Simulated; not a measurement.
# Relaxing Sb₂Os

Theory: DFT PBE, scalar-relativistic, plane waves, PAW. Cutoff 420 eV, Γ-centred k mesh, Gaussian smearing, no spin polarisation in the final step.

The start puts Sb₂Os on the fluorite structure type (Fm-3m, No. 225), with Os in place of Ca, Sb in place of F, at a guessed volume.

```xyz
3
Lattice="0.0000 3.1598 3.1598 3.1598 0.0000 3.1598 3.1598 3.1598 0.0000" Properties=species:S:1:pos:R:3 pbc="T T T"
Sb    1.5799    1.5799    1.5799
Sb    4.7397    4.7397    4.7397
Os    0.0000    0.0000    0.0000
```

Cell and atoms relax at zero pressure; the relaxation can't lower the symmetry of the start. After a coarse first stage the cell is made exact in the group found at 0.06 Å.

Energies over the elements count from the elements' standard structures at the same level, with no empirical corrections.

Task: What does it relax into?

Result: It keeps Fm-3m (No. 225). The result has the fluorite structure. Conventional cell: a = 6.443 Å. Around Sb lie 4 Os at 2.79 Å and 6 Sb at 3.22 Å; Os has 8 Sb at 2.79 Å.

```cif
data_structure
_symmetry_space_group_name_H-M 'Fm-3m'
_symmetry_Int_Tables_number 225
_cell_length_a 6.4430
_cell_length_b 6.4430
_cell_length_c 6.4430
_cell_angle_alpha 90.000
_cell_angle_beta 90.000
_cell_angle_gamma 90.000
_cell_volume 267.46
loop_
_atom_site_label
_atom_site_type_symbol
_atom_site_symmetry_multiplicity
_atom_site_Wyckoff_symbol
_atom_site_fract_x
_atom_site_fract_y
_atom_site_fract_z
_atom_site_occupancy
Sb1 Sb 8 c 0.25000 0.75000 0.75000 1
Os1 Os 4 a 0.00000 0.00000 0.00000 1
```

Task: What are its volume, energy, density and gap?

Result: The volume per atom is 22.29 Å³, the density is 10.77 g/cm³ and the energy over the elements is 0.18 eV/atom. The gap on the 12×12×12 mesh is 0 eV (a metal).

The final run used a 12×12×12 mesh on its 3-atom cell and 0.10 eV smearing. The k mesh leaves about 4 meV/atom of noise in metals. Spin–orbit coupling is left out. A structure relaxed within its symmetry needn't be a true minimum. The steps took of the order of 40 core-seconds in all.

Cost: 3 runs of about 0.7 core-minutes in all, on Arm Neoverse V1 (shared hosts).